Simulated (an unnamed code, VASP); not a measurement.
## CuO in VASP and in the unnamed code

Contents of INCAR:

```
SYSTEM = CuO
PREC = Accurate ; ENCUT = 520
EDIFF = 1E-6 ; ISMEAR = -1
SIGMA = 0.05 ; LREAL = .False.
LASPH = .True. ; NELM = 100
ALGO = Normal ; ISIF = 2
LWAVE = .False. ; LCHARG = .False.
GGA = PE ; NBANDS = 25
```

Contents of KPOINTS:

```
regular mesh
0
Gamma
  10 10 6
  0 0 0
```

POSCAR

```
CuO
1.0
    3.1146264570      0.0000000000      0.0000000000
   -1.5573132285      2.6973456382      0.0000000000
    0.0000000000      0.0000000000      4.3410267600
Cu O
2 2
Direct
    0.0000000000      0.0000000000      0.0000000000
    0.0000000000      0.0000000000      0.5000000000
    0.3333333333      0.6666666667      0.2500000000
    0.6666666667      0.3333333333      0.7500000000
```

File input.yaml:

```yaml
crystal:
  lattice:
    - [3.114626457, 0.0, 0.0]
    - [-1.5573132285, 2.6973456382, 0.0]
    - [0.0, 0.0, 4.34102676]
  atoms:
    - { symbol: Cu, position: [0.0, 0.0, 0.0] }
    - { symbol: Cu, position: [0.0, 0.0, 0.5] }
    - { symbol: O, position: [0.3333333333, 0.6666666667, 0.25] }
    - { symbol: O, position: [0.6666666667, 0.3333333333, 0.75] }
hamiltonian:
  xc: pbe
  pseudopotentials: { kind: paw }
kpoints:
  mp_grid: { grid: [10, 10, 6] }
scf:
  occupations: { method: fermi_dirac, width: 0.05 }
output:
  forces: true
  stress: true
  eigenvalues: true
  write_density: true
  write_potential: true
  elf: true
  volumetric_format: npy
```

Measurements of this composition are mostly on another form, of space group No. 15.

Alike in both runs: task single point; functional PBE; k mesh 10 × 10 × 6; occupations fermi-dirac, width 0.05 eV; no spin polarisation.

|  | VASP | unnamed code |
| --- | --- | --- |
| version | VASP 6.6.1 | unnamed code |
| potentials or method | VASP PAW PBE potentials, release 64 (Cu, O) | unnamed-code PAW |
| plane-wave cutoff (eV) | 520 | 420 |
| valence electrons in the cell | 34 | 50 |

The unnamed code gave:

| Quantity | Value |
| --- | --- |
| gap on the k mesh at the Fermi level (eV) | none |
| pressure (GPa) | 20.0 |
| largest component of the traceless stress (GPa) | 36.61 |

What did VASP give for the same quantities?

gap on the k mesh at the Fermi level (eV): none; pressure (GPa): 20.5; largest component of the traceless stress (GPa): 36.87.

A gap of «none» marks a metal or a gap that the smearing closes. The functional is the same, so the differences come from potentials, cutoffs and numerics. The two sets of potentials don't hold the same shells in valence.

Caveats: the run has no spin polarisation; semilocal functionals often make such compounds metallic where correlation or magnetic order opens a gap, which also shifts bond lengths; so large a pressure means that the cell lies far from this level's equilibrium, or that cutoff or potentials fall short (VASP); the pressure holds a Pulay correction of +0.9 GPa for the finite cutoff (unnamed code).

Time and hardware:

- unnamed code: 5 s of wall time on 2 threads of an AMD EPYC (Zen 3), started by `dft run input.yaml --threads 2 --pin off --max-ram 5632MiB --backend cpu --events-out ev --progress --plain --runs-dir out`.

Each time is that of a single run on a shared host, so it is rough. A time includes anything else that the run computed. The unnamed code was a development build. These times show the scale of the cost.
